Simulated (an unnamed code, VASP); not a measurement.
# Ni in VASP and in the unnamed code

```
Ni
1.0
     2.44891    0.00000    0.00000
    -1.22445    2.12082    0.00000
     0.00000    0.00000    8.03229
Ni
4
Direct
  0.00000 0.00000 0.00000
  0.00000 0.00000 0.50000
  0.33333 0.66667 0.25000
  0.66667 0.33333 0.75000
```

Alike in both runs: functional r2SCAN; k mesh 14 × 14 × 4; occupations fermi-dirac, width 0.1 eV; no spin polarisation.

The unnamed code relaxed the structure, and its values are those at the end. VASP's run is a single point on that final structure, the one shown.

```csv
,VASP,unnamed code
version,VASP 6.6.1,unnamed code
potentials or method,"VASP PAW PBE potentials, release 64 (Ni)","plane waves (500 eV) with PAW, scalar-relativistic"
plane-wave cutoff (eV),520,500
valence electrons in the cell,40,72
```

VASP gave:

* pressure (GPa): 0.6

Task: What did the unnamed code give for the same quantities?

Result: Pressure (GPa): 0.0.

With one functional, cell and mesh, what is left measures potentials, basis and numerics. The two sets of potentials don't hold the same shells in valence.

Caveats: the PAW data sets were made with another functional, which shifts forces and pressure a little (VASP); the run has no spin polarisation. Spin polarisation is off, so any magnetic state and its effect on volume and gap are missing.

How long it took:

- unnamed code: 183 s of wall time on 1 thread of an Intel Xeon Platinum 8259CL (Skylake/Cascade Lake), started by `dft run input.yaml --threads 1 --pin off --max-ram 3584MiB --backend cpu --events-out ev --progress --plain --runs-dir out`.

Each run was timed once on a shared host, so it is rough. The unnamed code's time covers its whole relaxation, of 7 steps. The unnamed code was a development build. These times show the scale of the cost.
